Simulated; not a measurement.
Computed with DFT PBE, scalar-relativistic, plane waves, PAW. Cutoff 420 eV, Γ-centred meshes of about 0.25 Å⁻¹ or finer for metals and 0.3 Å⁻¹ for insulators (2π included), Gaussian smearing. No spin polarisation.

These are static total energies at zero pressure.

Two forms of Hf7N were relaxed alike.

A.

```yaml
crystal:
  lattice:
    - [3.20901, 0.00000, 0.00000]
    - [-1.60450, 2.77908, 0.00000]
    - [0.00000, 0.00000, 35.81018]
  atoms:
    - { symbol: Hf, position: [0.33333, 0.66667, 0.17940] }
    - { symbol: Hf, position: [0.66667, 0.33333, 0.25000] }
    - { symbol: Hf, position: [0.33333, 0.66667, 0.32060] }
    - { symbol: Hf, position: [0.66667, 0.33333, 0.96364] }
    - { symbol: Hf, position: [0.33333, 0.66667, 0.03636] }
    - { symbol: Hf, position: [0.33333, 0.66667, 0.89150] }
    - { symbol: Hf, position: [0.66667, 0.33333, 0.10850] }
    - { symbol: Hf, position: [0.33333, 0.66667, 0.46364] }
    - { symbol: Hf, position: [0.66667, 0.33333, 0.53636] }
    - { symbol: Hf, position: [0.66667, 0.33333, 0.39150] }
    - { symbol: Hf, position: [0.33333, 0.66667, 0.60850] }
    - { symbol: Hf, position: [0.66667, 0.33333, 0.67940] }
    - { symbol: Hf, position: [0.33333, 0.66667, 0.75000] }
    - { symbol: Hf, position: [0.66667, 0.33333, 0.82060] }
    - { symbol: N, position: [0.00000, 0.00000, 0.00000] }
    - { symbol: N, position: [0.00000, 0.00000, 0.50000] }
```

B.

```yaml
crystal:
  lattice:
    - [3.20271, 0.00000, 0.00000]
    - [-1.60135, 2.77362, 0.00000]
    - [0.00000, 0.00000, 18.04946]
  atoms:
    - { symbol: Hf, position: [0.33333, 0.66667, 0.07185] }
    - { symbol: Hf, position: [0.66667, 0.33333, 0.92815] }
    - { symbol: Hf, position: [0.66667, 0.33333, 0.21632] }
    - { symbol: Hf, position: [0.33333, 0.66667, 0.35807] }
    - { symbol: Hf, position: [0.33333, 0.66667, 0.78368] }
    - { symbol: Hf, position: [0.66667, 0.33333, 0.64193] }
    - { symbol: Hf, position: [0.00000, 0.00000, 0.50000] }
    - { symbol: N, position: [0.00000, 0.00000, 0.00000] }
```

Problem. Which form is favoured at zero pressure, and by what margin per atom?

Solution. A is lower, by 29 meV/atom. A has space group P6_3/mmc (No. 194), 20.0 Å³/atom and no gap on its mesh; B has space group P-3m1 (No. 164), 20.0 Å³/atom and no gap. In A, around Hf on a site of symmetry 3m lie 12 Hf at 3.13–3.21 Å; around Hf on a site of symmetry -6m2 lie 12 Hf at 3.13–3.21 Å; around N lie 6 Hf at 2.26 Å; 2 more sites not described. In B, Hf on a site of symmetry 3m is surrounded by 3 N at 2.26 Å and 12 Hf at 3.19–3.20 Å; around Hf on a second site of symmetry 3m lie 12 Hf at 3.16–3.20 Å; N is surrounded by 6 Hf at 2.26 Å; 2 more sites not described. Both come from trial cells of a structure search.

The k mesh leaves some 4 meV/atom of noise in the energy of each metallic cell. Spin–orbit coupling, which can matter for Hf, is left out. A magnetic state wasn't ruled out in cells without spin, among them P-3m1. Cells relaxed within their symmetry can be saddle points.

Cost: of two of the runs behind this (PBE cell relaxation; inputs of 8 to 16 atoms), the shorter needed 5.3 min of wall time and the longer 13 min, on one thread of AMD EPYC 7R43 (Zen 3). Launch command: `dft run input.yaml --threads 1 --pin off --max-ram 2560MiB --backend cpu --events-out ev --progress --plain --runs-dir out`. The hosts were shared, and the program was a development build.
